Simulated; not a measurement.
Method: DFT PBE, scalar-relativistic, plane waves, PAW. Settings: cutoff 420 eV, Γ-centred meshes spaced at most about 0.3 Å⁻¹, and about 0.25 Å⁻¹ or finer for metals (2π included), Gaussian smearing. No spin polarisation.

All energies are static (0 K, no zero-point motion).

Compare these two cells of YbSi2Os2, each relaxed at this level.

A.

```yaml
crystal:
  lattice:
    - [3.99321, 0.00000, 0.00000]
    - [-1.99660, 3.45822, 0.00000]
    - [0.00000, 0.00000, 6.68401]
  atoms:
    - { symbol: Yb, position: [0.00000, 0.00000, 0.00000] }
    - { symbol: Si, position: [0.33333, 0.66667, 0.28358] }
    - { symbol: Si, position: [0.66667, 0.33333, 0.71642] }
    - { symbol: Os, position: [0.33333, 0.66667, 0.64654] }
    - { symbol: Os, position: [0.66667, 0.33333, 0.35346] }
```

B.

```yaml
crystal:
  lattice:
    - [-2.07529, 2.07529, 5.02878]
    - [2.07529, -2.07529, 5.02878]
    - [2.07529, 2.07529, -5.02878]
  atoms:
    - { symbol: Yb, position: [0.00000, 0.00000, 0.00000] }
    - { symbol: Si, position: [0.75000, 0.25000, 0.50000] }
    - { symbol: Si, position: [0.25000, 0.75000, 0.50000] }
    - { symbol: Os, position: [0.62133, 0.62133, 0.00000] }
    - { symbol: Os, position: [0.37867, 0.37867, 0.00000] }
```

Question: Which is lower in energy, and by how much?

Answer: B is lower, by 100 meV/atom. A has space group P-3m1 (No. 164), 18.5 Å³/atom and no gap on its mesh; B has space group I4/mmm (No. 139), 17.3 Å³/atom and no gap. Counting Si atoms around Os and Yb (those within 1.25 times the shortest such distance or 1.15 times the sum of covalent radii, 1.27 where that leaves under three), A has Yb 6, Os 4 and B has Yb 8, Os 4. The denser one is the lower, and pressure would at first widen the difference. In A, around Yb lie 6 Si at 2.98 Å and 6 Os at 3.30 Å; Si is surrounded by 4 Os at 2.35–2.43 Å and 3 Yb at 2.98 Å; around Os lie 4 Si at 2.35–2.43 Å, 3 Os at 3.03 Å and 3 Yb at 3.30 Å. In B, Yb has 8 Os at 3.18 Å and 8 Si at 3.26 Å; around Si lie 4 Os at 2.45 Å, 4 Si at 2.93 Å and 4 Yb at 3.26 Å; Os is surrounded by 1 Os at 2.44 Å, 4 Si at 2.45 Å and 4 Yb at 3.18 Å. Both come from invented guesses. The lowest form computed isn't among them: it has space group I4/mmm (No. 139), 16.9 Å³/atom, is reached from a cell as deposited in COD and lies 226 meV/atom below the best shown.

These runs have no spin–orbit coupling, which can matter for Os. The 4f shell of Yb is treated without a Hubbard U. Cells relaxed within their symmetry can be saddle points. Some candidate types were left out of the draw beforehand, so a known form may be missing.
